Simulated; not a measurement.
Runs of the program on NbW. It takes space group Fm-3m (No. 225, cubic). Conventional cell: a = 5.359 Å, b = 5.359 Å, c = 5.359 Å, α = 90.00°, β = 90.00°, γ = 90.00°. Around Nb (site symmetry m-3m) lie 6 W at 2.68 Å. Around W (site symmetry m-3m) lie 6 Nb at 2.68 Å. The cell was built by a generator and needn't be a form met in nature.

| task | level | spin | cell | k mesh | cutoff (eV) | points for each segment of the path | gap on the mesh (eV) | pressure (GPa) |
| --- | --- | --- | --- | --- | --- | --- | --- | --- |
| single point | HF | off | as given | 5 × 5 × 5 | 420 | - | none | 7.4 |
| relaxation of cell and atoms | HSEsol | off | relaxed | 5 × 5 × 5 | 420 | - | none | 0.0 |
| single point | r2SCAN0 | off | as given | 5 × 5 × 5 | 500 | - | none | -6.1 |
| single point | r2SCAN50 | off | as given | 5 × 5 × 5 | 500 | - | none | -7.8 |
| single point | HSE06 | SOC, no magnetisation | as given | 4 × 4 × 4 | 420 | - | none | (b) |
| band structure | HSE03 | off | as given | 5 × 5 × 5 | 420 | 4 | none | -4.7 |
| single point | r2SCANh | off | as given | 5 × 5 × 5 | 500 | - | none | -4.4 |
| band structure | HSEsol | off | as given | 5 × 5 × 5 | 420 | 4 | none | (a) |

Alike in all rows: potentials or basis built-in PAW; smearing fermi-dirac 0.05 eV; the mesh is coarse, so values aren't converged.

Fill in the values left out.

(a) -8.9; (b) -2.5.

Caveats: all runs use coarse meshes; the PAW data sets come from PBE, with cores solved anew for the run's functional, which leaves a small shift of forces and pressure; the thresholds are loose for stress (some runs); spin-orbit coupling is left out, which moves the levels of the heavy elements (some runs); the plane-wave basis is chosen anew once the cell has moved, so the energies of steps on either side of that aren't comparable (some runs).

A k mesh can miss the band edges, and rows without SOC leave out spin-orbit coupling on Nb, W.

A gap of «none» marks a metal or a gap under the smearing width.

Timing: 8 timed runs behind this (inputs of 2 atoms) needed 15 s to 2.3 min of wall time each (median 43 s), on 2 threads of various Arm Neoverse and Intel Xeon processors. For example: r2SCANh single point, 15 s; r2SCAN0 single point, 19 s; HF single point, 26 s; HSE06 single point with spin-orbit coupling, 60 s; HSEsol band structure, 2 min; HSE03 band structure, 2.3 min. Launch command: `dft run input.yaml --threads 2 --pin off --max-ram 5632MiB --backend cpu --events-out ev --progress --plain --runs-dir out`. Each time covers all that its run computed. The hosts were shared, and the program was a development build.
